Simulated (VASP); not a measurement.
GeOs3:

```xyz
4
Lattice="4.0272 0.0000 0.0000 0.0000 4.0272 0.0000 0.0000 0.0000 4.0272" Properties=species:S:1:pos:R:3 pbc="T T T"
Ge    0.0000    0.0000    0.0000
Os    0.0000    2.0136    2.0136
Os    2.0136    0.0000    2.0136
Os    2.0136    2.0136    0.0000
```

The cell was built by a generator and needn't be a form met in nature.

| Quantity | Value |
| --- | --- |
| Program | VASP 6.6.1 |
| Task | relaxation of cell and atoms |
| Functional | PBE |
| Potentials or basis | VASP PAW PBE potentials, release 64 (Ge_d, Os) |
| Cutoff | 600 eV |
| k mesh | 7 × 7 × 7 |
| Occupations | methfessel-paxton, width 0.1 eV |
| Spin | no spin polarisation |

At the start: pressure -25.0 GPa; volume 16.33 Å³/atom.

Q: How do energy, volume and symmetry change on relaxing?

A: Over 5 steps the energy falls by 149.7 meV/atom and the volume is 14.61 Å³/atom (-10.5 %); space group Pm-3m (No. 221, to 0.05 Å).

Step by step:
```
step  energy change (eV)  largest force (eV/Å)  pressure (GPa)  volume (Å³)
   1              0.0000                0.0000          -25.03        65.31
   2              5.0935                0.0000          165.89        44.05
   3             -0.5914                0.0000           -3.36        59.14
   4             -0.5977                0.0000           -1.25        58.70
   5             -0.5987                0.0000           -0.07        58.45
```

Final structure:
```cif
data_structure
_symmetry_space_group_name_H-M 'P 1'
_symmetry_Int_Tables_number 1
_cell_length_a 3.8809
_cell_length_b 3.8809
_cell_length_c 3.8809
_cell_angle_alpha 90.000
_cell_angle_beta 90.000
_cell_angle_gamma 90.000
_cell_volume 58.45
loop_
_atom_site_label
_atom_site_type_symbol
_atom_site_fract_x
_atom_site_fract_y
_atom_site_fract_z
_atom_site_occupancy
Ge1 Ge 0.00000 0.00000 0.00000 1
Os1 Os 0.00000 0.50000 0.50000 1
Os2 Os 0.50000 0.00000 0.50000 1
Os3 Os 0.50000 0.50000 0.00000 1
```

Run time: the PBE cell relaxation behind this (4 atoms in its input) took 4.2 min of wall time on one MPI rank of AMD EPYC 7571. Launch command: `mpirun -np 1 vasp_std > vasp.out`. The host was shared with other jobs, which can slow a run.
